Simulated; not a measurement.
This is a relaxation of cell and atoms with the program on ScIn3N4 as one 8-atom ordering (Cm) on the wurtzite lattice; the level of theory is PBE. The starting cell was estimated from covalent radii.

Input (YAML):
```yaml
crystal:
  lattice:
    - [6.2698182381, -1.6959858731, 0.0]
    - [6.2698182381, 1.6959858731, 0.0]
    - [-2.7525851364, 0.0, 5.1903460431]
  atoms:
    - { symbol: In, position: [0.0, 0.0, 0.3333333333] }
    - { symbol: In, position: [0.25, 0.25, 0.9166666667] }
    - { symbol: "N", position: [0.8125, 0.8125, 0.1458333333] }
    - { symbol: "N", position: [0.0625, 0.0625, 0.7291666667] }
    - { symbol: In, position: [0.5, 0.5, 0.8333333333] }
    - { symbol: Sc, position: [0.75, 0.75, 0.4166666667] }
    - { symbol: "N", position: [0.3125, 0.3125, 0.6458333333] }
    - { symbol: "N", position: [0.5625, 0.5625, 0.2291666667] }
kpoints:
  mp_grid: { grid: [8, 8, 4] }
hamiltonian:
  xc: pbe
scf:
  occupations: { method: fermi_dirac, width: 0.02 }
relax:
  f_tol: 0.005
  cell: {}
output:
  write_density: true
  write_potential: true
  elf: true
  volumetric_format: npy
```

Run as `dft run input.yaml --threads 4 --pin off --max-ram 6451MiB --backend cpu --events-out ev --progress --plain --runs-dir out`.

Problem. What wall time did it need on 4 threads of Arm Neoverse V2, with other jobs on the host, load about 0.8 per core, and how much host memory at the peak?

Solution. About 80 s, with a peak of 0.69 GiB.

Problem. Predict the output.

Solution. The log, with set-up remarks and timings taken out:
```
Pseudopotential: In, paw, valence charge 13, recommended cutoff 420 eV (normal)
Pseudopotential: N, paw, valence charge 5, recommended cutoff 420 eV (normal)
Pseudopotential: Sc, paw, valence charge 11, recommended cutoff 420 eV (normal)
Functional definition: PBE
Crystal: 8 atoms, lattice volume = 110.383 Å³
Basis set: ecut = 420 eV, 2175 PW (Γ)
Bands: 43, of which v1, the nominal top of the filled ones, is band 35 counted from 1 (34 counted from 0)
Symmetry: 2 space group operations
Space group: Cm (ITA 8)
k-points: 78 of 256 (time reversal used)
relax step 1: F+E_penalty+E_count = -20466.87790002 eV  max|allowed force component| = 1.325e0 eV/Å  Δτ_max = 0.0000 Å  P = +21.644 GPa  Ω = 110.383 Å³
relax step 2: F+E_penalty+E_count = -20467.83775786 eV  max|allowed force component| = 1.802e-1 eV/Å  Δτ_max = 0.0713 Å  P = +0.463 GPa  Ω = 124.413 Å³
relax step 3: F+E_penalty+E_count = -20467.84071851 eV  max|allowed force component| = 6.259e-2 eV/Å  Δτ_max = 0.0091 Å  P = +0.055 GPa  Ω = 124.792 Å³
relax step 4: F+E_penalty+E_count = -20467.84112798 eV  max|allowed force component| = 8.648e-3 eV/Å  Δτ_max = 0.0056 Å  P = -0.015 GPa  Ω = 124.855 Å³
relax step 5: F+E_penalty+E_count = -20467.84118273 eV  max|allowed force component| = 1.845e-3 eV/Å  Δτ_max = 0.0012 Å  P = -0.000 GPa  Ω = 124.841 Å³
relax step 6: F+E_penalty+E_count = -20467.89780474 eV  max|allowed force component| = 2.320e-3 eV/Å  Δτ_max = 0.0000 Å  P = +0.523 GPa  Ω = 124.841 Å³  (SCF on a basis re-selected at this cell)
relax step 7: F+E_penalty+E_count = -20467.89759844 eV  max|allowed force component| = 3.694e-3 eV/Å  Δτ_max = 0.0010 Å  P = +0.031 GPa  Ω = 125.316 Å³
relax step 8: F+E_penalty+E_count = -20467.89858538 eV  max|allowed force component| = 3.717e-3 eV/Å  Δτ_max = 0.0000 Å  P = +0.035 GPa  Ω = 125.316 Å³  (SCF on a basis re-selected at this cell)
Free energy (F): -20467.898585 eV
Fermi energy:    9.018467 eV
--- Per-component energies (eV) ---
  E_band       = -180.568012
  E_kinetic    = 1510.198266
  E_local      = -4899.233044
  E_nonlocal   = 1370.751569
  E_hartree    = 1840.802535
  E_xc         = -988.038214
  E_vxc        = -729.872778
  E_paw        = -13936.735901
  E_vpaw       = -1114.017644
  E_ewald      = -5365.644257
--- Forces (eV/Å), atoms counted from 1 ---
  atom   1  In    -0.00100      0.00000      0.00125
  atom   2  In      0.00131      0.00000    -0.00103
  atom   3  N       0.00240      0.00000    -0.00109
  atom   4  N     -0.00099      0.00000    -0.00025
  atom   5  In    -0.00075      0.00000    -0.00292
  atom   6  Sc      0.00040      0.00000      0.00372
  atom   7  N       0.00044      0.00000      0.00052
  atom   8  N     -0.00181      0.00000    -0.00020
--- Stress (GPa, compression-positive) ---
        0.029928       0.000000      -0.003724
        0.000000       0.038868       0.000000
       -0.003724       0.000000       0.034876
  P = ⅓ Tr σ = 0.0346 GPa (0.346 kbar)
--- Relaxed structure (6 steps of the walk, 6 accepted, 2 SCFs on fresh bases) ---
  F+E_penalty+E_count = -20467.89858538 eV   max|allowed force component| = 3.717e-3 eV/Å
  cell:  # Å, volume = 125.3156 Å³
    - [6.476922, -1.783611, -0.050269]
    - [6.476922, 1.783611, -0.050269]
    - [-2.885122, 0.000000, 5.446225]
  atoms:
    - { symbol: In, position: [0.002548, 0.002548, 0.332972] }
    - { symbol: In, position: [0.251743, 0.251743, 0.919037] }
    - { symbol: N, position: [0.810225, 0.810225, 0.152080] }
    - { symbol: N, position: [0.059991, 0.059991, 0.726764] }
    - { symbol: In, position: [0.499126, 0.499126, 0.833438] }
    - { symbol: Sc, position: [0.752799, 0.752799, 0.421032] }
    - { symbol: N, position: [0.306160, 0.306160, 0.632450] }
    - { symbol: N, position: [0.567409, 0.567409, 0.232226] }
```
The trailing digits, and the zero of the energies, depend on the potentials and thresholds.

Planar averages along the third cell vector, from rho_z.tsv and v_z.tsv (valence density with its augmentation; electrostatic potential energy of an electron, of which only differences have a meaning):
```tsv
z (Å)	ρ (e/Å³)	v_es (eV)
0.00	0.381	6.20
0.41	0.281	8.38
0.82	0.394	7.07
1.23	0.525	4.05
1.64	0.666	2.68
2.05	0.840	1.96
2.47	0.754	1.43
2.88	0.493	4.21
3.15	0.344	6.97
3.56	0.315	8.04
3.97	0.423	6.45
4.38	0.518	4.12
4.79	0.692	2.47
5.20	0.880	1.52
5.62	0.809	1.97
6.03	0.481	4.93
```

The walk took 6 steps, besides SCFs solved again on a fresh basis, and changed the volume by +13.5 %. The last SCF, on a fresh basis, lies 128 meV an atom below the first. At the end: space group Cm (No. 8), monoclinic; a = 12.954 Å, b = 3.567 Å, c = 6.163 Å, β = 118.4° in the conventional setting, 15.66 Å³ an atom. Around In lie 4 N at 2.17–2.19 Å; around In lie 4 N at 2.19 Å; around N lie 1 Sc at 2.11 Å and 3 In at 2.19 Å; around N lie 4 In at 2.17–2.19 Å; around In lie 4 N at 2.17–2.20 Å; around Sc lie 4 N at 2.11–2.12 Å; around N lie 2 Sc at 2.12 Å and 2 In at 2.19–2.20 Å; around N lie 1 Sc at 2.11 Å and 3 In at 2.18 Å.

The calculation is spin-unpolarised, and the structure need not be a phase that has been made.
